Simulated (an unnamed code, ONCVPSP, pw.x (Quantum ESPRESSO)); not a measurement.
# Equation-of-state test of one ONCV potential (scandium (Sc))

| Quantity | Value |
| --- | --- |
| Element | Sc |
| Generator | ONCVPSP 4.0.1.1 (patched build) |
| Type | optimised norm-conserving Vanderbilt (ONCV) |
| Functional | PBE |
| Relativity | scalar-relativistic |
| Frozen core | [Ne] |
| Valence charge | 11 |
| Reference configuration | 3s2 3p6 3d1 4s1 (charge +1) |
| Partial waves | 3s+4s: rc 1.60 bohr, ncon 4, nbas 7, qcut 9.5 1/bohr, 2 projectors; 3p: rc 1.35 bohr, ncon 4, nbas 9, qcut 9.1 1/bohr, 2 projectors, debl 3.4 Ha; 3d: rc 1.35 bohr, ncon 4, nbas 9, qcut 12 1/bohr, local |
| Local potential | the d channel |
| Core correction | none |

Atomic tests: cutoffs needed: 47 Ha and 56 Ha (the cutoffs (Ha) at which the residual kinetic energy of the hardest occupied pseudo-wave falls to 1 and 0.1 mHa per electron); ghost test: no bound ghost flagged; GHOST(+) flagged for s at 418.4 eV; largest excitation error: +15 meV (all-electron minus pseudo) for 3s2 3p6 3d0 4s0, out of 4 test configurations.

Crystal test: fcc Sc in pw.x 7.5, no spin, 12³ k-points, Fermi–Dirac smearing 0.01 Ry, cutoffs 130/520 Ry. The reference is all-electron LAPW (unnamed code) with the same functional, mesh and smearing; V0 and B0 come from Birch–Murnaghan fits to the pressures at five volumes. Errors are pseudo minus all-electron; Δ is the rms difference of the E(V) curves that follow from these fits, minima aligned, over ±6 % about the mean V0. Mesh and smearing are coarse, so the numbers serve the comparison and aren't converged zero-temperature values; the lattice is a test structure that the element need not adopt.

```json
{"V (Å³/atom)": "23.612", "P all-electron (GPa)": "2.83", "P pseudo (GPa)": "2.89"}
{"V (Å³/atom)": "24.234", "P all-electron (GPa)": "1.35", "P pseudo (GPa)": "1.41"}
{"V (Å³/atom)": "24.855", "P all-electron (GPa)": "0.01", "P pseudo (GPa)": "0.07"}
{"V (Å³/atom)": "25.476", "P all-electron (GPa)": "-1.19", "P pseudo (GPa)": "-1.15"}
{"V (Å³/atom)": "26.098", "P all-electron (GPa)": "-2.28", "P pseudo (GPa)": "-2.25"}
```

All-electron: a0 = 4.633 Å (V0 = 24.86 Å³/atom), B0 = 50.8 GPa.

Pseudopotential: mean pressure error (GPa): +0.05; a0 (Å): 4.635; a0 error (%): +0.04; B0 error (%): +0.2; Δ (meV/atom): 0.3.

Q: At the middle volume, how do free energy and pressure move when the wave cutoff is lowered (ecutrho kept at four times it)?

A:

| cutoff (Ry) | shift of F (meV/atom) | shift of P (GPa) |
| --- | --- | --- |
| 58 | +637.6 | -10.91 |
| 78 | +116.6 | -3.63 |
| 104 | +5.8 | -0.35 |

The run at the middle volume (72 k-points, 11 iterations) took about 2.5 min on one core of a shared host (Neoverse-N1, 64 threads, 124 GiB, load 46).
